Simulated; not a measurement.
## A free-standing layer: CdH$_{2}$ (1H layer)

A guessed layer is relaxed in its plane on PAW files, symmetry kept. The start:

```yaml
crystal:
  lattice:
    - [2.27500, 0.00000, 0.00000]
    - [-1.13750, 1.97021, 0.00000]
    - [0.00000, 0.00000, 22.00000]
  atoms:
    - { symbol: Cd, position: [0.00000, 0.00000, 0.50000] }
    - { symbol: H, position: [0.33333, 0.66667, 0.55091] }
    - { symbol: H, position: [0.33333, 0.66667, 0.44909] }
```

All numbers are r²SCAN results (scalar-relativistic) from the program, with a Γ-centred 15×15×1 k mesh, Fermi–Dirac smearing of 0.02 eV, no spin polarisation. Methods: LAPW: all electrons, basis error target 1 meV/atom; PAW: frozen-core files, cutoff 500 eV.

The relaxation takes a 18×18×1 mesh and no images along the normal. Single points take 16 Å of vacuum and a dipole correction. Whether the layer is stable against distortions or other structures wasn't tested.

The PAW files were made under PBE.

Question: What geometry does it relax to?

Answer: a = 2.974 Å, 2.536 Å between the outer atoms, shortest distance 2.135 Å. LAPW, relaxing on from there, ends at a = 2.974 Å. The cell:
```xyz
3
Lattice="2.9743 0.0000 0.0000 -1.4872 2.5758 0.0000 0.0000 0.0000 18.5361" Properties=species:S:1:pos:R:3 pbc="T T T"
Cd    0.0000    0.0000    9.2681
H     0.0000    1.7172   10.5361
H     0.0000    1.7172    8.0000
```

Question: What are its gap and its levels against the vacuum?

Answer: LAPW: no gap, work function 5.44 eV. PAW: no gap, work function 5.44 eV.

Question: How does its energy compare with the elements (Cd hcp, H H2 gas)?

Answer: It lies at +0.661 eV/atom by LAPW and +0.663 eV/atom by PAW.

Question: Both vectors of the plane are scaled by 1.1, heights and fractions held. What does LAPW give on a 12×12×1 mesh?

Answer: The energy rises by 104.9 meV/atom, the mean stress in the plane is -5.3 N/m (positive in compression), and the sheet is: no gap, work function 5.91 eV. Read as harmonic, ΔE/(A·ε²) = C11 + C12 ≈ 66 N/m with the atoms clamped, a rough figure, since a strain of this size isn't harmonic. The energy difference spans two meshes, which adds about a meV/atom of noise.

Question: Both vectors of the plane are scaled by 0.95, heights and fractions held. What does LAPW give?

Answer: The energy rises by 41.4 meV/atom, the mean stress in the plane is 5.9 N/m (positive in compression), and the sheet is: gap 0.11 eV, valence top 5.11 eV below the vacuum level. Read as harmonic, ΔE/(A·ε²) = C11 + C12 ≈ 100 N/m with the atoms clamped, a rough figure, since a strain of this size isn't harmonic.

Question: A field of 0.3 V/Å is applied along the normal, atoms held. What follows?

Answer: LAPW finds an induced dipole of 0.0448 e·Å a cell (PAW 0.0448), that is 3.53 Å for 4πα over the area, against 2.54 Å between the outer atoms; the gap is zero (PAW zero).

Cost: 10 timed runs behind this (inputs of 3 atoms) took 10 s to 2 min of wall time each (median 18 s), on 2 threads of Arm Neoverse V2. Launch command: `dft run input.yaml --threads 2 --pin off --max-ram 4096MiB --backend cpu --events-out ev --progress --plain --runs-dir out`. The hosts were shared, so the times are rough. The program was a development build.
